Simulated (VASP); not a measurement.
# CaSe in VASP: work function with PBE

Aim: the work function of CaSe with PBE.

Everything below comes from runs of VASP 6.6.1. Logs are shortened: lines on timing, memory, paths and dates and some standing lists are left out, and cuts for length are marked.

### 1 Starting point

The cell holds a slab with vacuum, 8 atoms: a = 4.165 Å, b = 4.165 Å, c = 22.835 Å, α = 90.00°, β = 90.00°, γ = 90.00°.

The cell was built by a generator and needn't be a form met in nature.

### 2 Work function, PBE

INCAR reads:

```
  PREC = Accurate
  ENCUT = 520
  EDIFF = 1E-6
  ISMEAR = 0
  SIGMA = 0.03
  LREAL = F
  LASPH = T
  NELM = 80
  ALGO = Normal
  ISIF = 2
  LWAVE = F
  LCHARG = T
  LDIPOL = T
  IDIPOL = 3
  DIPOL = 0.5 0.5 0.500
  GGA = PE
  LVHAR = T
  LVACPOTAV = T
  KPAR = 2
```

KPOINTS reads:

```
regular mesh
0
Gamma
  6 6 1
```

POSCAR reads:

```
CaSe                                    
1.0
    4.1648589000      0.0000000000      0.0000000000
    0.0000000000      4.1648589000      0.0000000000
    0.0000000000      0.0000000000     22.8350000000
  Ca              Se            
     4     4
Direct
     0.0000000000000000    0.0000000000000000    0.3074651253355330
     0.5000000000000000    0.5000000000000000    0.4328520527347532
     0.0000000000000000    0.0000000000000000    0.5671479472652468
     0.5000000000000000    0.5000000000000000    0.6925348746644671
     0.5000000000000000    0.5000000000000000    0.3006254160695506
     0.0000000000000000    0.0000000000000000    0.4353948920159236
     0.5000000000000000    0.5000000000000000    0.5646051079840765
     0.0000000000000000    0.0000000000000000    0.6993745839304494
```

Potentials or basis: VASP PAW PBE potentials, release 64 (Ca_sv, Se).

Run with:

```
$ cat potpaw_PBE.64/Ca_sv/POTCAR potpaw_PBE.64/Se/POTCAR > POTCAR
$ mpirun -np 2 vasp_std > vasp.out
```

OUTCAR:

```text
PREC = Accurate
   ENCUT = 520
   EDIFF = 1E-6
   ISMEAR = 0
   LREAL = F
   LASPH = T
   NELM = 80
   ISIF = 2
   GGA = PE

 ion  position               nearest neighbor table
   1  0.000  0.000  0.307-   6 2.92   5 2.95   5 2.95   5 2.95   5 2.95
   2  0.500  0.500  0.433-   6 2.95   6 2.95   6 2.95   6 2.95
   3  0.000  0.000  0.567-   7 2.95   7 2.95   7 2.95   7 2.95
   4  0.500  0.500  0.693-   7 2.92   8 2.95   8 2.95   8 2.95   8 2.95
   5  0.500  0.500  0.301-   1 2.95   1 2.95   1 2.95   1 2.95
   6  0.000  0.000  0.435-   1 2.92   2 2.95   2 2.95   2 2.95   2 2.95
   7  0.500  0.500  0.565-   4 2.92   3 2.95   3 2.95   3 2.95   3 2.95
   8  0.000  0.000  0.699-   4 2.95   4 2.95   4 2.95   4 2.95

  LATTYP: Found a simple tetragonal cell.
 ALAT       =     4.1648589000
 C/A-ratio  =     5.4827787803

  Lattice vectors:

 A1 = (   4.1648589000,   0.0000000000,   0.0000000000)
 A2 = (   0.0000000000,   4.1648589000,   0.0000000000)
 A3 = (   0.0000000000,   0.0000000000,  22.8350000000)

Analysis of symmetry for initial positions (statically):
=====================================================================
 Subroutine PRICEL returns:
 Original cell was already a primitive cell.

 Routine SETGRP: Setting up the symmetry group for a
 simple tetragonal supercell.

 Subroutine GETGRP returns: Found 16 space group operations
 (whereof  8 operations were pure point group operations)
 out of a pool of 16 trial point group operations.

The static configuration has the point symmetry C_4v.
 The point group associated with its full space group is D_4h.

Analysis of symmetry for dynamics (positions and initial velocities):
=====================================================================
 Subroutine PRICEL returns:
 Original cell was already a primitive cell.

 Routine SETGRP: Setting up the symmetry group for a
 simple tetragonal supercell.

 Subroutine GETGRP returns: Found 16 space group operations
 (whereof  8 operations were pure point group operations)
 out of a pool of 16 trial point group operations.

The dynamic configuration has the point symmetry C_4v.
 The point group associated with its full space group is D_4h.

 Subroutine INISYM returns: Found 16 space group operations
 (whereof  8 operations are pure point group operations),
 and found     1 'primitive' translations

----------------------------------------------------------------------------------------

                                     Primitive cell

  volume of cell :     396.0970
[... 99 lines left out ...]
   EMIN   =  10.00;   EMAX   =-10.00  energy-range for DOS
   EFERMI =   0.00;   METHOD = LEGACY
   ISMEAR =     0;   SIGMA  =   0.03  broadening in eV -4-tet -1-fermi 0-gaus
   EFERMI_NEDOS =   21; number of points for ismear=-14 and -15
   IALGO  =     38    algorithm
   IMIX   =      4    mixing-type and parameters
     AMIX     =   0.40;   BMIX     =  1.00
     AMIX_MAG =   1.60;   BMIX_MAG =  1.00
  volume/ion in A,a.u.               =      49.51       334.12
  Fermi-wavevector in a.u.,A,eV,Ry     =   0.891663  1.685000 10.817498  0.795064
  Thomas-Fermi vector in A             =   2.013513
   LORBIT       =      0    0 simple, 1 ext, 2 COOP (PROOUT), +10 PAW based schemes
   GGA     = PE    functional components
   LHFCALC =     F    Hartree Fock is set to
   AEXX    =    0.0000 exact exchange contribution
   IVDW    =     0    specifies the selected vdW correction
   LEPSILON=     F    determine dielectric tensor
   LRPA    =     F    only Hartree local field effects (RPA)
 non-spin polarized calculation
 Gauss-broadening in eV      SIGMA  =   0.03
  energy-cutoff  :      520.00
  volume of cell :      396.10
 maximum number of plane-waves:     10700
 NGX is ok and might be reduce to    32
   NGX = 15   NGY = 15   NGZ = 85

 dipolmoment           0.000000      0.000000     -0.000000 electrons x Angstroem

 number of electron      64.0000014 magnetization

 dipolmoment           0.000000      0.000000      0.000000 electrons x Angstroem

 Free energy of the ion-electron system (eV)
  ---------------------------------------------------
  ext. energy  EPLUGINS =         0.00000000
  ---------------------------------------------------
  free energy    TOTEN  =       -37.15975266 eV

  energy without entropy =      -37.15975266  energy(sigma->0) =      -37.15975266

 E-fermi :  -0.8174     XC(G=0):  -5.3413

 val. band max:       -1.0290024142   @ k =   0.0000   0.0000   0.0000
 cond. band min:       1.1560395978   @ k =   0.0000   0.0000   0.0000
 fundamental gap:      2.1850420120
 Fermi energy:        -0.8173836869

 k-point     1 :       0.0000    0.0000    0.0000
  band No.  band energies     occupation
      1     -40.9729      2.00000
      2     -40.9729      2.00000
      3     -40.7285      2.00000
      4     -40.7249      2.00000
      5     -22.0758      2.00000
      6     -22.0756      2.00000
[... 399 lines left out ...]
     37       3.8467      0.00000
     38       3.8563      0.00000

------------------------ aborting loop because EDIFF is reached ----------------------------------------

  FORCE on cell =-STRESS in cart. coord.  units (eV):
  Direction    XX          YY          ZZ          XY          YZ          ZX
  --------------------------------------------------------------------------------------
  -------------------------------------------------------------------------------------
  Total        0.0437384      0.0437384     -0.0931928      0.0000000      0.0000000      0.0000000
  in kB        0.1769178      0.1769178     -0.3769568      0.0000000      0.0000000      0.0000000
  external PRESSURE =      -0.0077070 kB  Pullay stress =       0.0000000 kB

 VOLUME and BASIS-vectors are now :
 -----------------------------------------------------------------------------
  energy-cutoff  :      520.00
  volume of cell :      396.10
      direct lattice vectors                 reciprocal lattice vectors
     4.164858900  0.000000000  0.000000000     0.240104173  0.000000000  0.000000000
     0.000000000  4.164858900  0.000000000     0.000000000  0.240104173  0.000000000
     0.000000000  0.000000000 22.835000000     0.000000000  0.000000000  0.043792424

 POSITION                                       TOTAL-FORCE (eV/Angst)
 -----------------------------------------------------------------------------------
      0.00000      0.00000      7.02097         0.000000      0.000000      0.003649
      2.08243      2.08243      9.88418         0.000000     -0.000000     -0.008203
      0.00000      0.00000     12.95082         0.000000      0.000000      0.008203
      2.08243      2.08243     15.81403         0.000000     -0.000000     -0.003649
      2.08243      2.08243      6.86478         0.000000     -0.000000      0.003877
      0.00000      0.00000      9.94224        -0.000000     -0.000000      0.004690
      2.08243      2.08243     12.89276         0.000000     -0.000000     -0.004690
      0.00000      0.00000     15.97022         0.000000      0.000000     -0.003877
 -----------------------------------------------------------------------------------
    total drift:                                0.000000     -0.000000      0.000000

  FREE ENERGIE OF THE ION-ELECTRON SYSTEM (eV)
  ---------------------------------------------------
  free  energy   TOTEN  =       -37.1597526605 eV

  energy  without entropy=      -37.1597526605  energy(sigma->0) =      -37.15975266

 vacuum level on the upper side and lower side of the slab         3.780         3.780
```

OSZICAR:

```text
N       E                     dE             d eps       ncg     rms          rms(c)
DAV:   1     0.567559213170E+03    0.56756E+03   -0.29521E+04   896   0.142E+03
DAV:   2     0.117606627116E+02   -0.55580E+03   -0.54281E+03   958   0.379E+02
DAV:   3    -0.343849048213E+02   -0.46146E+02   -0.45886E+02  1082   0.850E+01
DAV:   4    -0.381978062188E+02   -0.38129E+01   -0.38078E+01  1368   0.248E+01
[... 13 lines left out ...]
DAV:  18    -0.371596883873E+02   -0.24613E-03   -0.40888E-05   718   0.112E-02    0.174E-03
DAV:  19    -0.371597409847E+02   -0.52597E-04   -0.79373E-06   744   0.460E-03    0.110E-03
DAV:  20    -0.371597506024E+02   -0.96178E-05   -0.63416E-07   618   0.212E-03    0.386E-04
DAV:  21    -0.371597523718E+02   -0.17693E-05   -0.13348E-07   560   0.114E-03    0.121E-04
DAV:  22    -0.371597526605E+02   -0.28872E-06   -0.56104E-08   560   0.621E-04
   1 F= -.37159753E+02 E0= -.37159753E+02  d E =-.230946E-24
```

It took 93 s on 2 MPI ranks of Intel Xeon Platinum 8488C (Sapphire Rapids), shared host; peak memory 0.47 GiB.

Results:

| Item | Value |
| --- | --- |
| Free energy | -37.1598 eV |
| Largest force | 0.008 eV/Å |
| Band gap on the k mesh | 2.18 eV, direct |
| Ionisation potential of the upper face | 4.81 eV |

Forces on the atoms (eV/Å):
```
Ca   0.000  0.000  0.004
Ca   0.000  0.000 -0.008
Ca   0.000  0.000  0.008
Ca   0.000  0.000 -0.004
Se   0.000  0.000  0.004
Se   0.000  0.000  0.005
Se   0.000  0.000 -0.005
Se   0.000  0.000 -0.004
```

A hybrid or GW would open this gap; PBE tends to underestimate it.
